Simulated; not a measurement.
## CeSi2 (MoSi2-type structure)

Level of theory: DFT, PBE, scalar-relativistic, collinear spin; plane waves to 420 eV with PAW datasets, Γ-centred 14×14×14 mesh, 0.05 eV Gaussian smearing. The datasets are the program's generated set soft_2.

```xyz
3
Lattice="-1.6832 1.6832 5.1710 1.6832 -1.6832 5.1710 1.6832 1.6832 -5.1710" Properties=species:S:1:pos:R:3 pbc="T T T"
Ce    0.0000    0.0000    0.0000
Si    0.0000    0.0000    3.0477
Si    0.0000    0.0000    7.2942
```

This is a trial structure; measured cells of the compound in the Crystallography Open Database are in space group I41/amd.

Magnetic state: ferromagnetic, site spin moments Ce 0.82 μB.

The cell is relaxed to zero pressure at this level.

Path: Γ–X–P–N–Γ–M–S | S0–Γ | X–R | G–M, with Γ = (0.000, 0.000, 0.000), X = (0.000, 0.000, 0.500), P = (0.250, 0.250, 0.250), N = (0.000, 0.500, 0.000), M = (0.500, 0.500, -0.500), S = (0.276, 0.724, -0.276), S0 = (-0.276, 0.276, 0.276), R = (-0.053, 0.053, 0.500), G = (0.500, 0.500, -0.053) in reciprocal vectors of the calculation's cell.

Question: Is it a metal or an insulator, and if it has a gap, where are the band edges on this path?

Answer: A metal: bands cross the Fermi level.

Bands as a text map, energy in eV from the Fermi level (dashes), each leg drawn with the same width, + spin up, o spin down, # both:
```
  3.71 |    +o   o#       o+++## o #  o##+   #+ #+##o#  + o      oo##+   +   
  3.43 |# o  #o o#       ++  o + +  ##+  oo o+ #+o++++o   +#  oo###oo  o     
  3.14 | o+  +#o#            +  #        ++o#o# o+    +oo   oo##o++++  +   #o
  2.86 | +    ##            oo  +#oo      ##o+  +      ++#  ###++       o  ##
  2.57 |#    o#+o        o  ++oo  ++#o     #+  o  ##      ##+++#oo      +  +#
  2.29 |   oo++o+o      o+ooo ++     +o   #         o o     oo  ++ooo   o #o 
  2.00 |   +   +##o     + +o+         +oo#  # o+    + +     ++##oo###o o+o + 
  1.71 |   o+    +#oo  o oo+           ++    o       #          +++++#o+ #o  
  1.43 |          ++#oo#o ++o             ooo##oooooo#               ++oo+#oo
  1.14 |  o+oooooooo###oo#oo###ooo     ooo+++++######oo     ooooooooooo#+++++
  0.86 |oooo#oooooooo#######ooo##ooooooo##oooo##oooooo#oooooooooooooooo#ooooo
  0.57 |###########+++++#############################################++######
  0.29 |++#++++++++##++++###+++###+++###+++++#++####++###++++++++++++###+#+++
  0.00 |+#++--o---+++ooo#-+#####++##++++#####++###++#++++#++---------+++#+###
 -0.29 |o +   +ooo   #++++ #    #+  ooo#++++o###  ++ oo#  ooooooooooo  #++##+
 -0.57 |       +++#oo+    o+++++ #+     ooo###o ++  +   #   +++++++++#o+ o+##
 -0.86 | +   o   oo###o   +       ##  o##++ o ++     ++  #           o+##+ o 
 -1.14 |##   + oo++   +o o         +##+++#oo+++o          ##ooooooooo+     oo
 -1.43 |  #   o++      + +#    oo  #    o+++o  +      #     +++++++++      ++
 -1.71 | # #oo+         o   o##++o     o+   +   #    o o                  #  
 -2.00 |  o+++          +   +    +#    +         o   + +o#            #   o  
 -2.29 |  + o #     oo## # #      o   o          +ooo   #                 +  
 -2.57 | oo +     o#++   #o      o+o o+      #    ++#### o               #   
 -2.86 |o++    ###+       #o    o+ +o+            oo+    +oo###########  o   
 -3.14 |+    o            ++ooo#+   +             ++      ++           ##+   
 -3.43 |     +              +++               o                         #    
 -3.71 |o  #            ##          o         +  #        oo         # o     
 -4.00 |+#                         #+#          o        o++           +     
        Γ      X      P      N      Γ      M      SS       ΓX      RG       M
```

No spin–orbit coupling, a notable omission for heavy elements. The run wasn't fully tested for a lower electronic state. Site moments are of spin, integrated over atomic spheres. The moments were started parallel, and the real magnetic order may be another.

The state of the open shells isn't shown to be the lowest, and forces and pressures are less sure for it.

The run behind this (3 atoms in its input, 3 SCF iterations) took 79 s of wall time on 2 threads of Arm Neoverse V2, with a peak memory of 1.4 GiB. The command was `dft run input.yaml --threads 2 --pin off --max-ram 2662MiB --backend cpu --events-out ev --progress --plain --runs-dir out`. The host was shared with other jobs. The program was a development build.
